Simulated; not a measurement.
## CdIn₂Se₄: settings compared

input.yaml:

```yaml
crystal:
  lattice:
    - [0.0, 5.822953, 0.0]
    - [5.822953, 0.0, 0.0]
    - [2.911477, 2.911477, -5.821934]
  atoms:
    - { symbol: Se, position: [0.35, 0.39, 0.74] }
    - { symbol: Se, position: [0.61, 0.09, 0.26] }
    - { symbol: Se, position: [0.91, 0.87, 0.74] }
    - { symbol: Se, position: [0.13, 0.65, 0.26] }
    - { symbol: In, position: [0.75, 0.25, 0.5] }
    - { symbol: Cd, position: [0.0, 0.0, 0.0] }
    - { symbol: In, position: [0.5, 0.5, 0.0] }
  symmetry: { tolerance: 0.0003 }
kpoints:
  mp_grid: { grid: [4, 4, 4], shift: [0, 0, 0] }
magnetization:
  spin_polarized: false
scf:
  occupations: { method: fermi_dirac, width: 0.0397 }
hamiltonian:
  pseudopotentials: { kind: paw }
  xc: r2scan
basis:
  ecutwfc: 500
output:
  forces: true
  stress: true
  eigenvalues: true
```

Launch command:

```bash
dft run input.yaml --threads 1 --pin off --max-ram 2560MiB --backend cpu --events-out ev --progress --plain --runs-dir out
```

Origin of the cell: a known structure type with other elements, at an estimated volume, so it need not be a known compound.

Output of this run (shortened):

```
SCF iter   1: F=—  HF=-41409.040803 eV  Δρ=6.00e-3  dr2=6.54e-2  dr2_τ=3.54e-2  defer=11
SCF iter   2: F=—  HF=-41409.059842 eV  Δρ=2.89e-3  dr2=1.40e-2  dr2_τ=7.93e-4  defer=49
SCF iter   3: F=—  HF=-41409.060107 eV  Δρ=7.50e-4  dr2=1.15e-3  dr2_τ=4.42e-5  defer=21
SCF iter   4: F=—  HF=-41409.060252 eV  Δρ=2.13e-4  dr2=8.06e-5  dr2_τ=2.72e-6  defer=21
SCF iter   5: F=—  HF=-41409.060227 eV  Δρ=5.21e-5  dr2=7.06e-6  dr2_τ=2.35e-7  defer=21
SCF iter   6: F=—  HF=-41409.060229 eV  Δρ=1.80e-5  dr2=5.74e-7  dr2_τ=2.79e-8  defer=21
SCF iter   7: F=-41409.060230 eV  HF=-41409.060230 eV  Δρ=5.93e-6  dr2=6.88e-8  dr2_τ=1.72e-9
SCF 1 converged in 7 iterations: F = -41409.060230 eV  dr2 = 6.88e-8
SCF converged after 7 iterations
Free energy (F): -41409.060230 eV
Harris-Foulkes:  -41409.060230 eV  (|F-HF|=3.27e-10)
Internal energy: -41409.060230 eV  (E = F + TS)
E sigma→0 (E₀):  -41409.060230 eV
Fermi energy:    7.373412 eV
--- Per-component energies (eV) ---
  E_band       = -2293.415588
  E_kinetic    = 1468.895252
  E_local      = -17218.933712  (includes V_loc(G=0)·N_el)
  E_nonlocal   = -1609.965349
  E_hartree    = 8129.341772
  E_xc         = -963.479502
  E_vxc        = -882.422707  (∫ρ·V_xc dr)
  E_paw        = -20177.529505  (= ΣΔE_a)
  E_vpaw       = -362.490319  (= ΣTr[D̂ρ^β])
  E_aug_tail   = -0.000821  (compensation charges beyond the density's cutoff)
  E_vtau       = 52.806416  (kinetic-family band-sum trace: ∫τ·v_τ [+ j·A + Jᵃ·Aᵃ] dr)
  E_ewald      = -11031.695605
  E_core_change = -5.692760  (= ΣΔE_core)
  E_smearing   = -0.000000  (= −TS)
  Σ components = -41409.060230   (vs F -41409.060230, Δ=0.00e0)
--- Forces (eV/Å), atoms counted from 1 ---
  atom   1  Se     0.827655     0.910076     0.838693
  atom   2  Se     0.910076    -0.827655    -0.838693
  atom   3  Se    -0.827656    -0.910076     0.838693
  atom   4  Se    -0.910076     0.827656    -0.838693
  atom   5  In    -0.000000     0.000000     0.000000
  atom   6  Cd     0.000000    -0.000000     0.000000
  atom   7  In     0.000000    -0.000000     0.000000
  max |Σ_I F_I| component: 2.21e-16 eV/Å
--- Stress (GPa, compression-positive) ---
        2.636416       0.000000      -0.000000
       -0.000000       2.636416      -0.000000
       -0.000000      -0.000000       3.447263
  P = ⅓ Tr σ = 2.9067 GPa (29.067 kbar)
```

The same input was run again with these changes:

1. `scf.n_extra_bands` default → 8; `scf.mixing.preconditioner` default → kerker_dos; `crystal.symmetry` { tolerance: 0.0003 } → { detect: false }
2. `scf.occupations.method` fermi_dirac → cold; `scf.occupations.width` 0.0397 → 0.15; `scf.lower_state_search` default → standard
3. `basis.ecutrho_ratio` default → 9; `kpoints.mp_grid.grid` [4, 4, 4] → [5, 5, 5]
4. `scf.NELM` default → 400; `scf.max_iter` default → 50

```
 run            end  SCF iterations  P (GPa)  max force component (eV/Å)  moment (μB)  ΔE(σ→0) (meV/atom)
base      converged               7     2.91                       0.910            –                   0
   1      converged               7     2.91                       0.910            –                0.00
   2      converged               7     2.91                       0.910            –                0.00
   3      converged               7     2.91                       0.909            –               -0.30
   4  input refused               0        –                           –            –                   –
```

Energies are compared only where functional, datasets, charge and starting cell are the same.

The base run ran for 31 s on 1 thread of Intel(R) Xeon(R) Platinum 8375C CPU @ 2.90GHz (Ice Lake) (shared host), peak memory 0.97 GiB, from the program's own first density.
